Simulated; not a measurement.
# All-electron DFT: NbCl₂

Cell: generated NbCl₂ built from the CdI2 structure and then distorted, expanded.

PBE, full-potential LAPW, scalar-relativistic, point nuclei. Sampling: 3×3×1 Γ-centred mesh with 0.15 eV Fermi–Dirac smearing (a coarse mesh, not converged over the zone). In metals such a mesh can move stress, forces and moments by their own size. No spin polarisation. The cell's electron count is odd, so a run with spin could end lower. Labels count atoms in the order given.

```xyz
3
Lattice="3.7336 0.0521 0.0400 -1.8217 3.4183 -0.0411 0.0654 -0.0397 6.2574" Properties=species:S:1:pos:R:3 pbc="T T T"
Nb    0.9846    0.6340    3.7476
Cl    0.5791    2.9510    5.2388
Cl    2.8750    2.1764    8.3598
```

```json
{"atom": "Nb1", "Fx (eV/Å)": "-1.261", "Fy (eV/Å)": "1.493", "Fz (eV/Å)": "-1.086"}
{"atom": "Cl2", "Fx (eV/Å)": "1.314", "Fy (eV/Å)": "-0.740", "Fz (eV/Å)": "0.162"}
{"atom": "Cl3", "Fx (eV/Å)": "-0.053", "Fy (eV/Å)": "-0.753", "Fz (eV/Å)": "0.924"}
```

Stress xx yy zz yz xz xy in GPa, positive in compression: -7.87 -8.30 -2.32 -0.25 3.20 -1.68.

The all-electron E − TS, for this scheme is -129064.304 eV. The pressure is -6.16 GPa. The largest force is 2.236 eV/Å.
